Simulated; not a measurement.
The calculation used an electronic-structure code, DFT PBE, scalar-relativistic, plane waves, PAW. All cells share a 420 eV cutoff and Γ-centred k meshes spaced at most about 0.3 Å⁻¹ (2π included). No spin polarisation in the final relaxations.

All energies are static (0 K, no zero-point motion).

Compare these two cells of Be₂Zn₃O₅, each relaxed at this level.

A.

```xyz
10
Lattice="1.4270 0.8239 12.0580 -1.4270 0.8239 12.0580 0.0000 -1.6477 12.0580" Properties=species:S:1:pos:R:3 pbc="T T T"
Be    0.0000    0.0000    3.6745
Be    0.0000    0.0000   32.4994
Zn    0.0000    0.0000   10.7387
Zn    0.0000    0.0000   25.4352
Zn    0.0000    0.0000   18.0870
O     0.0000    0.0000    0.0000
O     0.0000    0.0000   14.7304
O     0.0000    0.0000   28.7934
O     0.0000    0.0000    7.3805
O     0.0000    0.0000   21.4435
```

B.

```xyz
10
Lattice="-1.4892 1.4892 11.1864 1.4892 -1.4892 11.1864 1.4892 1.4892 -11.1864" Properties=species:S:1:pos:R:3 pbc="T T T"
Be    0.0000    0.0000    9.0339
Be    0.0000    0.0000   13.3389
Zn    0.0000    0.0000    4.3041
Zn    0.0000    0.0000   18.0687
Zn    0.0000    0.0000    0.0000
O     0.0000    1.4892    5.5932
O     1.4892    0.0000    8.1791
O     0.0000    1.4892    9.8887
O     0.0000    1.4892    1.2977
O     1.4892    0.0000    3.0073
```

Task: Which would you expect to be lower, and how large is the difference?

Result: B is lower, by 0.32 eV/atom. A has Be and Zn ordered on rock salt sites, space group R-3m (No. 166), 8.5 Å³/atom and a gap of 2.21 eV on its mesh; B has Be and Zn ordered on zinc blende sites, space group I-4m2 (No. 119), 9.9 Å³/atom and a gap of 1.78 eV. Counting O atoms around Be and Zn (those within 1.25 times the shortest such distance or 1.15 times the sum of covalent radii, 1.27 where that leaves under three; the shortest distance is added where it exceeds 1.18 times the sum of covalent radii), A has Be 6 from 1.9 Å, Zn 6 and B has Be 4, Zn 4. The lower one is the more open, so pressure narrows the difference. In A, around Be lie 6 O at 1.93 Å; Zn on a site of symmetry 3m is surrounded by 6 O at 2.11–2.13 Å; O on a site of symmetry -3m has 6 Zn at 2.11 Å; 3 more sites not described. In B, around Be lie 4 O at 1.72 Å; Zn on a site of symmetry 2mm has 4 O at 1.97 Å; O on a site of symmetry -4m2 is surrounded by 4 Zn at 1.97 Å; 3 more sites not described. Both come from invented guesses.

Kohn–Sham gaps at this level usually fall short of measured ones. Cells relaxed within their symmetry can be saddle points. The I-4m2 cell of Be2Zn3O5 came from shaking the R-3m one.

Run times: of two of the runs behind this (PBE cell relaxation; inputs of 10 atoms), the shorter took 29 s of wall time and the longer 88 s, on 4 threads of Intel Xeon at 2.7 GHz. Launch command: `dft run input.yaml --threads 4 --pin off --max-ram 8192MiB --backend cpu --events-out ev --progress --plain --runs-dir out`. The hosts were shared, so the times are rough. The program was a development build.
